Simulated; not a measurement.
# B: a trial structure relaxed

Where does this trial cell of B go when cell and atoms are let free?

Method: DFT PBE, scalar-relativistic, plane waves, PAW.

### Step 1. The starting structure

It takes space group C222_1 (No. 20, orthorhombic). The conventional cell has a = 4.392 Å, b = 4.755 Å, c = 2.591 Å, α = 90.00°, β = 90.00°, γ = 90.00°. Around B (site symmetry 1) lie 4 B at 1.65 to 1.75 Å.

Structure file:

```cif
data_structure
_symmetry_space_group_name_H-M 'P 1'
_symmetry_Int_Tables_number 1
_cell_length_a 3.2364
_cell_length_b 3.2364
_cell_length_c 2.5914
_cell_angle_alpha 90.000
_cell_angle_beta 90.000
_cell_angle_gamma 94.549
_cell_volume 27.06
loop_
_atom_site_label
_atom_site_type_symbol
_atom_site_fract_x
_atom_site_fract_y
_atom_site_fract_z
_atom_site_occupancy
B1 B 0.47265 0.15227 0.86544 1
B2 B 0.52735 0.84773 0.36544 1
B3 B 0.84773 0.52735 0.63456 1
B4 B 0.15227 0.47265 0.13456 1
```

The cell is invented: 4-connected net of one element (C222_1, No. 20). Lengths come from tabulated atomic sizes and are only a guess.

### Step 2. Probe: one point on a coarse mesh

input.yaml reads:

```yaml
crystal:
  lattice:
    - [2.19584661, -2.37750855, 0.0]
    - [2.19584661, 2.37750855, 0.0]
    - [0.0, 0.0, 2.59142755]
  atoms:
    - { symbol: B, position: [0.47264685, 0.15226831, 0.8654439] }
    - { symbol: B, position: [0.52735315, 0.84773169, 0.3654439] }
    - { symbol: B, position: [0.84773169, 0.52735315, 0.6345561] }
    - { symbol: B, position: [0.15226831, 0.47264685, 0.1345561] }
basis:
  ecutwfc: 420
kpoints:
  mp_grid: { grid: [6, 6, 6] }
hamiltonian:
  xc: pbe
scf:
  occupations: { method: gaussian, width: 0.1 }
  lower_state_search: "off"
output:
  forces: true
  stress: true
  eigenvalues: true
```

Run with:

```bash
$ dft run input.yaml --threads 1 --pin off --max-ram 2560MiB --backend cpu --events-out ev --progress --plain --runs-dir out
```

Output, cut to the lines that bear on the results:

```text
[...]
SCF converged after 6 iterations
Free energy (F): -619.096397 eV
[...]
E sigma→0 (E₀):  -619.093036 eV
Entropy (-TS):   -0.006722 eV (-1.680 meV/atom)
Fermi energy:    9.976782 eV
[...]
--- Forces (eV/Å), atoms counted from 1 ---
  atom   1  B      0.48218376     0.27653360     0.22489593
  atom   2  B     -0.48218376    -0.27653360     0.22489593
  atom   3  B     -0.48218376     0.27653360    -0.22489593
  atom   4  B      0.48218376    -0.27653360    -0.22489593
[...]
--- Stress (GPa, compression-positive) ---
       18.037544       0.000000       0.000000
        0.000000      37.937257       0.000000
        0.000000       0.000000      59.915226
  P = ⅓ Tr σ = 38.6300 GPa (386.300 kbar)
--- Band table (eV; the first three rows and the last of 52) ---
  k-point 0: bands = ["-5.6296", "4.4735", "4.9755", "5.1352", "7.0405", "10.0379", "10.5691", "12.7502", "18.4732", "18.5418"]
[...]
```

Run time: 4.7 s. Hardware: 1 thread of AMD EPYC (Zen 3), shared host; peak memory 0.3 GiB.

From the probe: pressure 38.6 GPa, largest force 0.60 eV/Å, gap on this mesh none (metal). A cheap, loose relaxation comes first.

### Step 3. A loose first relaxation

input.yaml: that of step 2 with these lines changed.

```diff
@@ -23 +23,6 @@
   eigenvalues: true
+relax:
+  adjacent_minimum: "off"
+  f_tol: 0.04
+  max_steps: 70
+  cell: { stress_tol: 0.4 }
```

Run with:

```bash
$ dft run input.yaml --threads 1 --pin off --max-ram 2560MiB --backend cpu --events-out ev --progress --plain --runs-dir out
```

Output:

```text
Warning: RAYON_NUM_THREADS=1 ignored (pool sized by the plan → 1); use --threads N
Engine: dft, x86_64-unknown-linux-gnu
Pseudopotentials: kind: paw
Pseudopotential: B, paw, valence charge 3, recommended cutoff 420 eV (normal), B.paw
Functional definition: PBE
  parameter kappa = 0.804
  parameter beta = 0.06672455060314922
  exchange = pbe_x(kappa = kappa, mu = beta*pi^2/3)
  correlation = pbe_c(beta = beta)
Crystal: 4 atoms, lattice volume = 27.058 Å³
Basis set: ecut = 420 eV, 533 PW (Γ), exchange–correlation on 48×48×36 points (8 copies of the dense FFT grid, shifted against one another)
Bands: 10, of which v1, the nominal top of the filled ones, is band 6 counted from 1 (5 counted from 0)
Symmetry: 4 space group operations
Space group: C2221 (ITA 20), of the structure as read, at distance tolerance 3.0e-5 Å
k-points: 52 of 216 (time reversal used)
Non-local potential: B, projectors of the file, l = 0: 2, l = 1: 2, l = 2: 1
PAW form: soft (Blöchl's): semilocal exchange-correlation on the pseudo side does not see the compensation charge
PAW one-centre angular grid: B, 110 points (default); XC on 64 Gauss nodes
Initial density: superposition of atomic densities (neutral atoms: chi_scale 0, normalization atom), corrected by the library's trained network
Initial wavefunctions: pseudopotential atomic-orbital guess
Functional: x = pbe(κ = 0.804, μ = 0.2195149727645171), c = pbe(β = 0.06672455060314922)
SCF iter   1: F=—  HF=-619.098981 eV  |F-HF|=—  |Δ(HF+E_count)|=         —  Δρ=7.89e-3  dr2=1.20e-2  ethr=1.77e-3  ⟨swp⟩=5.6  Hψ=3324  notcnv=0
preconditioner: auto → none  [metal: Δε(μ)=0.033 eV  Ē_g=10.925 eV  σ=0.100 eV  W_gap=0.18  n_scr=4 (ndim 8)  ℏωp=24.7 eV  f_vac=0.000  D(μ)=1.33/eV (n_scr^D=10)  sad-step TF]
SCF iter   2: F=—  HF=-619.097450 eV  |F-HF|=—  |Δ(HF+E_count)|=   1.53e-3  Δρ=4.66e-3  dr2=4.41e-3  ethr=9.99e-5  ⟨swp⟩=1.0  Hψ=936  notcnv=0
SCF iter   3: F=—  HF=-619.096399 eV  |F-HF|=—  |Δ(HF+E_count)|=   1.05e-3  Δρ=2.28e-4  dr2=5.07e-6  ethr=3.68e-5  ⟨swp⟩=2.3  Hψ=823  notcnv=0
SCF iter   4: F=—  HF=-619.096397 eV  |F-HF|=—  |Δ(HF+E_count)|=   1.72e-6  Δρ=2.69e-5  dr2=2.11e-7  ethr=4.23e-8  ⟨swp⟩=2.5  Hψ=826  notcnv=0
iter 5 did not close the SCF: its close was put off for the readings that it lacked (scf_convergence_deferred on its scf_iter line)
SCF iter   5: F=-619.096397 eV  HF=-619.096397 eV  |F-HF|=5.64e-9  |Δ(HF+E_count)|=   4.45e-8  Δρ=5.80e-6  dr2=9.59e-9  ethr=1.76e-9  ⟨swp⟩=2.1  Hψ=761  notcnv=0
SCF iter   6: F=-619.096397 eV  HF=-619.096397 eV  |F-HF|=4.09e-11  |Δ(HF+E_count)|=   2.73e-9  Δρ=9.61e-7  dr2=9.36e-11  ethr=7.99e-11  ⟨swp⟩=2.1  Hψ=1733  notcnv=0
the search or the solves at the SCF's close seem to have found levels that the self-consistency loop had missed (the run counts 1). By its estimate they hold under 1e-12 electrons; where the run keeps them, the occupations were computed again with them
SCF 1 converged in 6 iterations: F = -619.096397 eV  dr2 = 9.36e-11
relax step   1: F+E_penalty+E_count = -619.09639687 eV  Δ(F+E_penalty+E_count) = +0.000e0 eV  max|allowed force component| = 4.822e-1 eV/Å  Δτ_max = 0.0000 Å  P = +38.630 GPa  Ω = 27.058 Å³  (6 SCF iters, dr2 threshold 1.00e-7 eV, accepted)
Crystal: 4 atoms, lattice volume = 29.160 Å³
Basis set: ecut = 420 eV, 579 PW (Γ), exchange–correlation on 48×48×36 points (8 copies of the dense FFT grid, shifted against one another)
Initial density: handed on by an earlier stage of this run
Initial wavefunctions: those handed on with the density
iter 1 solved again at ethr=2.79e-4 eV; its pass at ethr=3.10e-3 eV (dr2=3.35e-2 eV) is discarded
SCF iter   1: F=—  HF=-619.635573 eV  |F-HF|=—  |Δ(HF+E_count)|=         —  Δρ=1.10e-2  dr2=3.27e-2  ethr=2.79e-4  ⟨swp⟩=1.0  Hψ=4329  notcnv=0
preconditioner: auto → none  [metal: Δε(μ)=0.013 eV  Ē_g=10.467 eV  σ=0.100 eV  W_gap=0.07  n_scr=6 (ndim 8)  ℏωp=23.8 eV  f_vac=0.000  D(μ)=1.11/eV (n_scr^D=8)]
SCF iter   2: F=—  HF=-619.626893 eV  |F-HF|=—  |Δ(HF+E_count)|=   8.68e-3  Δρ=4.55e-3  dr2=4.51e-3  ethr=2.73e-4  ⟨swp⟩=1.4  Hψ=626  notcnv=0
SCF iter   3: F=—  HF=-619.625972 eV  |F-HF|=—  |Δ(HF+E_count)|=   9.21e-4  Δρ=7.05e-4  dr2=6.96e-5  ethr=3.76e-5  ⟨swp⟩=2.0  Hψ=828  notcnv=0
SCF iter   4: F=—  HF=-619.625976 eV  |F-HF|=—  |Δ(HF+E_count)|=   4.32e-6  Δρ=1.56e-4  dr2=3.86e-6  ethr=5.80e-7  ⟨swp⟩=2.0  Hψ=803  notcnv=0
iter 5 did not close the SCF: its close was put off for the readings that it lacked (scf_convergence_deferred on its scf_iter line)
SCF iter   5: F=-619.625977 eV  HF=-619.625977 eV  |F-HF|=1.21e-8  |Δ(HF+E_count)|=   4.90e-7  Δρ=1.80e-5  dr2=4.29e-8  ethr=3.21e-8  ⟨swp⟩=2.3  Hψ=830  notcnv=0
SCF iter   6: F=-619.625977 eV  HF=-619.625977 eV  |F-HF|=7.77e-10  |Δ(HF+E_count)|=   1.71e-8  Δρ=2.60e-6  dr2=9.64e-10  ethr=3.58e-10  ⟨swp⟩=1.3  Hψ=1749  notcnv=0
SCF 2 converged in 6 iterations: F = -619.625977 eV  dr2 = 9.64e-10
relax step   2: F+E_penalty+E_count = -619.62597671 eV  Δ(F+E_penalty+E_count) = -5.296e-1 eV  max|allowed force component| = 4.375e-1 eV/Å  Δτ_max = 0.0267 Å  P = +15.907 GPa  Ω = 29.160 Å³  energy of the carried Pulay correction = -4.541e-3 eV  (6 SCF iters, dr2 threshold 4.00e-7 eV, accepted)
Crystal: 4 atoms, lattice volume = 30.415 Å³
Basis set: ecut = 420 eV, 583 PW (Γ), exchange–correlation on 48×48×36 points (8 copies of the dense FFT grid, shifted against one another)
iter 1 solved again at ethr=1.81e-4 eV; its pass at ethr=3.10e-3 eV (dr2=2.18e-2 eV) is discarded
SCF iter   1: F=—  HF=-620.043998 eV  |F-HF|=—  |Δ(HF+E_count)|=         —  Δρ=1.06e-2  dr2=2.12e-2  ethr=1.81e-4  ⟨swp⟩=1.0  Hψ=4260  notcnv=0
preconditioner: auto → none  [metal: Δε(μ)=0.050 eV  Ē_g=10.316 eV  σ=0.100 eV  W_gap=0.27  n_scr=6 (ndim 8)  ℏωp=23.3 eV  f_vac=0.000  D(μ)=1.29/eV (n_scr^D=8)]
SCF iter   2: F=—  HF=-620.041115 eV  |F-HF|=—  |Δ(HF+E_count)|=   2.88e-3  Δρ=4.93e-3  dr2=3.49e-3  ethr=1.77e-4  ⟨swp⟩=1.0  Hψ=520  notcnv=0
SCF iter   3: F=—  HF=-620.041095 eV  |F-HF|=—  |Δ(HF+E_count)|=   1.98e-5  Δρ=7.65e-4  dr2=1.01e-4  ethr=2.91e-5  ⟨swp⟩=1.0  Hψ=520  notcnv=0
SCF iter   4: F=—  HF=-620.041116 eV  |F-HF|=—  |Δ(HF+E_count)|=   2.14e-5  Δρ=1.27e-4  dr2=2.32e-6  ethr=8.43e-7  ⟨swp⟩=2.5  Hψ=831  notcnv=0
iter 5 did not close the SCF: its close was put off for the readings that it lacked (scf_convergence_deferred on its scf_iter line)
SCF iter   5: F=-620.041117 eV  HF=-620.041117 eV  |F-HF|=1.19e-8  |Δ(HF+E_count)|=   3.92e-7  Δρ=2.11e-5  dr2=5.66e-8  ethr=1.93e-8  ⟨swp⟩=2.0  Hψ=817  notcnv=0
SCF iter   6: F=-620.041117 eV  HF=-620.041117 eV  |F-HF|=6.13e-10  |Δ(HF+E_count)|=   1.69e-8  Δρ=2.61e-6  dr2=9.22e-10  ethr=4.72e-10  ⟨swp⟩=2.2  Hψ=1951  notcnv=0
SCF 3 converged in 6 iterations: F = -620.041117 eV  dr2 = 9.22e-10
relax step   3: F+E_penalty+E_count = -620.04111669 eV  Δ(F+E_penalty+E_count) = -4.151e-1 eV  max|allowed force component| = 6.187e-1 eV/Å  Δτ_max = 0.0428 Å  P = +2.692 GPa  Ω = 30.415 Å³  energy of the carried Pulay correction = -7.094e-3 eV  (6 SCF iters, dr2 threshold 4.00e-7 eV, accepted)
[... from here on, the SCF cycles and remarks between the steps are left out ...]
relax step   4: F+E_penalty+E_count = -620.49558310 eV  Δ(F+E_penalty+E_count) = -4.545e-1 eV  max|allowed force component| = 4.541e-1 eV/Å  Δτ_max = 0.0522 Å  P = -7.794 GPa  Ω = 31.075 Å³  energy of the carried Pulay correction = -8.394e-3 eV  (6 SCF iters, dr2 threshold 4.00e-7 eV, accepted)
relax step   5: F+E_penalty+E_count = -620.95131801 eV  Δ(F+E_penalty+E_count) = -4.557e-1 eV  max|allowed force component| = 1.791e-1 eV/Å  Δτ_max = 0.0554 Å  P = -15.024 GPa  Ω = 30.857 Å³  energy of the carried Pulay correction = -7.968e-3 eV  (6 SCF iters, dr2 threshold 4.00e-7 eV, accepted)
relax step   6: F+E_penalty+E_count = -621.27419269 eV  Δ(F+E_penalty+E_count) = -3.229e-1 eV  max|allowed force component| = 4.977e-1 eV/Å  Δτ_max = 0.0343 Å  P = -13.621 GPa  Ω = 29.641 Å³  energy of the carried Pulay correction = -5.533e-3 eV  (5 SCF iters, dr2 threshold 4.00e-7 eV, accepted)
relax step   7: F+E_penalty+E_count = -621.61495895 eV  Δ(F+E_penalty+E_count) = -3.408e-1 eV  max|allowed force component| = 9.359e-1 eV/Å  Δτ_max = 0.0179 Å  P = -7.862 GPa  Ω = 28.121 Å³  energy of the carried Pulay correction = -2.340e-3 eV  (5 SCF iters, dr2 threshold 4.00e-7 eV, accepted)
relax step   8: F+E_penalty+E_count = -622.01889491 eV  Δ(F+E_penalty+E_count) = -4.039e-1 eV  max|allowed force component| = 9.266e-1 eV/Å  Δτ_max = 0.0283 Å  P = -0.213 GPa  Ω = 26.678 Å³  energy of the carried Pulay correction = +8.583e-4 eV  (5 SCF iters, dr2 threshold 4.00e-7 eV, accepted)
relax step   9: F+E_penalty+E_count = -622.26128991 eV  Δ(F+E_penalty+E_count) = -2.424e-1 eV  max|allowed force component| = 1.603e-1 eV/Å  Δτ_max = 0.0416 Å  P = +8.090 GPa  Ω = 25.617 Å³  energy of the carried Pulay correction = +3.322e-3 eV  (5 SCF iters, dr2 threshold 4.00e-7 eV, accepted)
relax step  10: F+E_penalty+E_count = -622.28241892 eV  Δ(F+E_penalty+E_count) = -2.113e-2 eV  max|allowed force component| = 4.050e-1 eV/Å  Δτ_max = 0.0158 Å  P = +1.981 GPa  Ω = 26.297 Å³  energy of the carried Pulay correction = +1.732e-3 eV  (5 SCF iters, dr2 threshold 4.00e-7 eV, accepted)
relax step  11: F+E_penalty+E_count = -622.44269672 eV  Δ(F+E_penalty+E_count) = -1.603e-1 eV  max|allowed force component| = 3.088e-1 eV/Å  Δτ_max = 0.1317 Å  P = -4.228 GPa  Ω = 26.644 Å³  energy of the carried Pulay correction = +9.351e-4 eV  (5 SCF iters, dr2 threshold 4.00e-7 eV, accepted)
relax step  12: F+E_penalty+E_count = -621.24004154 eV  Δ(F+E_penalty+E_count) = +1.203e0 eV  max|allowed force component| = 4.339e0 eV/Å  Δτ_max = 0.1953 Å  P = +15.352 GPa  Ω = 26.848 Å³  energy of the carried Pulay correction = +4.730e-4 eV  (6 SCF iters, dr2 threshold 4.00e-7 eV, rejected (line search))
relax step  13: F+E_penalty+E_count = -622.49791509 eV  Δ(F+E_penalty+E_count) = -5.522e-2 eV  max|allowed force component| = 1.427e-1 eV/Å  Δτ_max = 0.0531 Å  P = -0.668 GPa  Ω = 26.337 Å³  energy of the carried Pulay correction = +1.639e-3 eV  (7 SCF iters, accepted)
relax step  14: F+E_penalty+E_count = -622.51392885 eV  Δ(F+E_penalty+E_count) = -1.601e-2 eV  max|allowed force component| = 9.455e-2 eV/Å  Δτ_max = 0.0057 Å  P = -0.425 GPa  Ω = 26.271 Å³  energy of the carried Pulay correction = +1.792e-3 eV  (4 SCF iters, dr2 threshold 4.00e-7 eV, accepted)
relax step  15: F+E_penalty+E_count = -622.51771894 eV  Δ(F+E_penalty+E_count) = -3.790e-3 eV  max|allowed force component| = 1.533e-2 eV/Å  Δτ_max = 0.0110 Å  P = +0.379 GPa  Ω = 26.203 Å³  energy of the carried Pulay correction = +1.949e-3 eV  (4 SCF iters, dr2 threshold 4.00e-7 eV, accepted)
relax step  16: F+E_penalty+E_count = -622.51649136 eV  Δ(F+E_penalty+E_count) = +1.228e-3 eV  max|allowed force component| = 1.776e-1 eV/Å  Δτ_max = 0.0055 Å  P = -0.363 GPa  Ω = 26.287 Å³  energy of the carried Pulay correction = +1.756e-3 eV  (4 SCF iters, dr2 threshold 4.00e-7 eV, rejected (line search))
relax step  17: F+E_penalty+E_count = -622.51853762 eV  Δ(F+E_penalty+E_count) = -8.187e-4 eV  max|allowed force component| = 8.069e-3 eV/Å  Δτ_max = 0.0008 Å  P = +0.159 GPa  Ω = 26.215 Å³  energy of the carried Pulay correction = +1.922e-3 eV  (5 SCF iters, accepted)
relax step  18: F+E_penalty+E_count = -622.51858592 eV  Δ(F+E_penalty+E_count) = -4.830e-5 eV  max|allowed force component| = 4.240e-3 eV/Å  Δτ_max = 0.0013 Å  P = -0.015 GPa  Ω = 26.233 Å³  energy of the carried Pulay correction = +1.879e-3 eV  (3 SCF iters, dr2 threshold 4.00e-7 eV, accepted)
relax step  19: F+E_penalty+E_count = -622.55496183 eV  Δ(F+E_penalty+E_count) = -3.638e-2 eV  max|allowed force component| = 7.660e-3 eV/Å  Δτ_max = 0.0000 Å  P = +1.139 GPa  Ω = 26.233 Å³  stress off target by 1.91e0 GPa  SCF on the basis re-selected at this cell (its energy is not comparable with the rows above)  (5 SCF iters)
relax step  20: F+E_penalty+E_count = -622.55544367 eV  Δ(F+E_penalty+E_count) = -4.818e-4 eV  max|allowed force component| = 6.741e-3 eV/Å  Δτ_max = 0.0006 Å  P = -0.107 GPa  Ω = 26.349 Å³  energy of the carried Pulay correction = -2.990e-4 eV  (3 SCF iters, dr2 threshold 4.00e-7 eV, accepted)
relax step  21: F+E_penalty+E_count = -622.55549919 eV  Δ(F+E_penalty+E_count) = -5.552e-5 eV  max|allowed force component| = 9.341e-4 eV/Å  Δτ_max = 0.0002 Å  P = +0.001 GPa  Ω = 26.340 Å³  energy of the carried Pulay correction = -2.701e-4 eV  (3 SCF iters, dr2 threshold 4.00e-7 eV, accepted)
iter 1 solved again at ethr=1.84e-8 eV; its pass at ethr=3.10e-3 eV (dr2=2.20e-6 eV) is discarded
SCF iter   1: F=—  HF=-622.555689 eV  |F-HF|=—  |Δ(HF+E_count)|=         —  Δρ=1.65e-5  dr2=1.42e-8  ethr=1.84e-8  ⟨swp⟩=3.7  Hψ=4850  notcnv=0
preconditioner: auto → none  [metal: Δε(μ)=0.057 eV  Ē_g=12.543 eV  σ=0.100 eV  W_gap=0.30  n_scr=8 (ndim 8)  ℏωp=25.1 eV  f_vac=0.000  D(μ)=0.17/eV (n_scr^D=0)]
SCF iter   2: F=—  HF=-622.555688 eV  |F-HF|=—  |Δ(HF+E_count)|=   4.28e-7  Δρ=8.19e-6  dr2=3.41e-9  ethr=1.18e-10  ⟨swp⟩=2.2  Hψ=760  notcnv=0
SCF iter   3: F=-622.555688 eV  HF=-622.555688 eV  |F-HF|=1.60e-11  |Δ(HF+E_count)|=   9.04e-9  Δρ=4.66e-7  dr2=4.52e-11  ethr=2.13e-11  ⟨swp⟩=5.2  Hψ=2169  notcnv=0
SCF 22 converged in 3 iterations: F = -622.555688 eV  dr2 = 4.52e-11
relax step  22: F+E_penalty+E_count = -622.55568836 eV  Δ(F+E_penalty+E_count) = -1.892e-4 eV  max|allowed force component| = 1.015e-3 eV/Å  Δτ_max = 0.0000 Å  P = +0.014 GPa  Ω = 26.340 Å³  stress off target by 4.93e-2 GPa  SCF on the basis re-selected at this cell (its energy is not comparable with the rows above)  (3 SCF iters)
basis re-selected at this cell: Δ(F+E_penalty+E_count) = -1.892e-4 eV, ΔP = +0.014 GPa vs the last step (what re-selecting the basis moved, of the pressure what is left beyond the Pulay correction that the steps carried, after the strain that the cell walked since its last selection, with what the two solves' SCF thresholds leave and, on support functions, any second-order correction that the steps lacked; it is no measure of the basis error at this ecutwfc). This SCF's stress stands 4.93e-2 GPa from its target on what of the cell is left free (relax.cell.stress_tol is 4.00e-1 GPa) and its largest allowed force component is 1.02e-3 eV/Å (relax.f_tol is 4.00e-2 eV/Å): within both
SCF converged after 3 iterations
Free energy (F): -622.555688 eV
Harris-Foulkes:  -622.555688 eV  (|F-HF|=1.60e-11)
Internal energy: -622.554839 eV  (E = F + TS)
E sigma→0 (E₀):  -622.555264 eV
Entropy (-TS):   -0.000849 eV (-0.212 meV/atom)
Fermi energy:    11.774020 eV
--- Per-component energies (eV) ---
  E_band       = 47.935849
  E_kinetic    = 200.122108
  E_local      = -62.312532  (includes V_loc(G=0)·N_el)
  E_nonlocal   = 44.559652
  E_hartree    = 15.351473
  E_xc         = -129.997297
  E_vxc        = -154.567213  (∫ρ·V_xc dr)
  E_paw        = -314.292051  (= ΣΔE_a)
  E_vpaw       = -10.569143  (= ΣTr[D̂ρ^β])
  E_aug_tail   = -0.000012  (compensation charges beyond the density's cutoff)
  E_ewald      = -375.986179
  E_smearing   = -0.000849  (= −TS)
  E_closure    = 0.000000  (closes the sum)
  Σ components = -622.555688   (vs F -622.555688, Δ=0.00e0)
--- Forces (eV/Å), atoms counted from 1 ---
  atom   1  B     -0.00090322     0.00101530    -0.00015229
  atom   2  B      0.00090322    -0.00101530    -0.00015229
  atom   3  B      0.00090322     0.00101530     0.00015229
  atom   4  B     -0.00090322    -0.00101530     0.00015229
  max |Σ_I F_I| component: 1.39e-17 eV/Å
--- Stress (GPa, compression-positive) ---
        0.006491       0.000000       0.000000
        0.000000      -0.012720       0.000000
        0.000000       0.000000       0.049285
  P = ⅓ Tr σ = 0.0144 GPa (0.144 kbar)
--- Band table (eV; the first three rows and the last of 52) ---
  k-point 0: bands = ["-5.7064", "4.5510", "6.5097", "7.3414", "7.9631", "10.1922", "12.3622", "14.4466", "14.7487", "17.3297"]
  k-point 1: bands = ["-5.3463", "2.7598", "6.7031", "7.7102", "7.9574", "10.5323", "14.3982", "14.5627", "14.8216", "16.8736"]
  k-point 2: bands = ["-4.2689", "-0.0650", "7.1750", "7.8928", "8.7368", "10.6959", "14.3989", "14.9102", "15.8210", "16.2078"]
  k-point 51: bands = ["0.4674", "0.4674", "2.6367", "2.6367", "6.3454", "6.3454", "12.8451", "12.8451", "22.3428", "22.3428"]
--- Relaxed structure (20 steps of the walk, 18 accepted, 2 SCFs on fresh bases) ---
  F+E_penalty+E_count = -622.55568836 eV   max|allowed force component| = 1.015e-3 eV/Å   (the final SCF, on the basis selected at the relaxed cell)
  cell:  # Å, volume = 26.3399 Å³
    - [1.6675209485901397, -2.6486414875729234, 0.0]
    - [1.6675209485901397, 2.6486414875729234, 0.0]
    - [0.0, 0.0, 2.981870927981716]
  atoms:
    - { symbol: B, position: [0.513600748930121, 0.1860374396849763, 1.0000045159165778] }
    - { symbol: B, position: [0.4863992510698789, 0.8139625603150236, 0.5000045159165775] }
    - { symbol: B, position: [0.8139625603150236, 0.4863992510698789, 0.49999548408342237] }
    - { symbol: B, position: [0.1860374396849763, 0.513600748930121, -4.515916577625795e-6] }
```

It took 2 min on 1 thread of AMD EPYC (Zen 3), shared host; peak memory 0.32 GiB.

Relaxation path:

| step | energy from step 1 (eV/cell) | largest force component (eV/Å) | pressure (GPa) | volume (Å³) |
| --- | --- | --- | --- | --- |
| 1 | 0.0000 | 0.4822 | 38.63 | 27.06 |
| 2 | -0.5296 | 0.4375 | 15.91 | 29.16 |
| 3 | -0.9447 | 0.6187 | 2.69 | 30.41 |
| 4 | -1.3992 | 0.4541 | -7.79 | 31.08 |
| 5 | -1.8549 | 0.1791 | -15.02 | 30.86 |
| 6 | -2.1778 | 0.4977 | -13.62 | 29.64 |
| 7 | -2.5186 | 0.9359 | -7.86 | 28.12 |
| 8 | -2.9225 | 0.9266 | -0.21 | 26.68 |
| 9 | -3.1649 | 0.1603 | 8.09 | 25.62 |
| 10 | -3.1860 | 0.4050 | 1.98 | 26.30 |
| 11 | -3.3463 | 0.3088 | -4.23 | 26.64 |
| 12 | -2.1436 | 4.3386 | 15.35 | 26.85 |
| 13 | -3.4015 | 0.1427 | -0.67 | 26.34 |
| 14 | -3.4175 | 0.0946 | -0.42 | 26.27 |
| 15 | -3.4213 | 0.0153 | 0.38 | 26.20 |
| 16 | -3.4201 | 0.1776 | -0.36 | 26.29 |
| 17 | -3.4221 | 0.0081 | 0.16 | 26.21 |
| 18 | -3.4222 | 0.0042 | -0.02 | 26.23 |
| 19 | -3.4586 | 0.0077 | 1.14 | 26.23 |
| 20 | -3.4590 | 0.0067 | -0.11 | 26.35 |
| 21 | -3.4591 | 0.0009 | 0.00 | 26.34 |
| 22 | -3.4593 | 0.0010 | 0.01 | 26.34 |

Step 1 is the start. Steps 19, 22 each repeat the geometry before them on a plane-wave basis chosen anew, so the energy can jump there without any move. Steps 12, 16 were tried and not accepted.

Lengths and angles in the start's conventional setting:

|  | before | after | change |
| --- | --- | --- | --- |
| a (Å) | 4.392 | 3.335 | -24.1 % |
| b (Å) | 4.755 | 5.297 | +11.4 % |
| c (Å) | 2.591 | 2.982 | +15.1 % |
| volume (Å³/atom) | 6.76 | 6.58 | -2.7 % |
| shortest distance (Å) | 1.646 | 1.735 | +5.4 % |
| space group (0.01 Å) | C222_1 | Cmcm | changed |

(Part 1 of 2 ends here.)
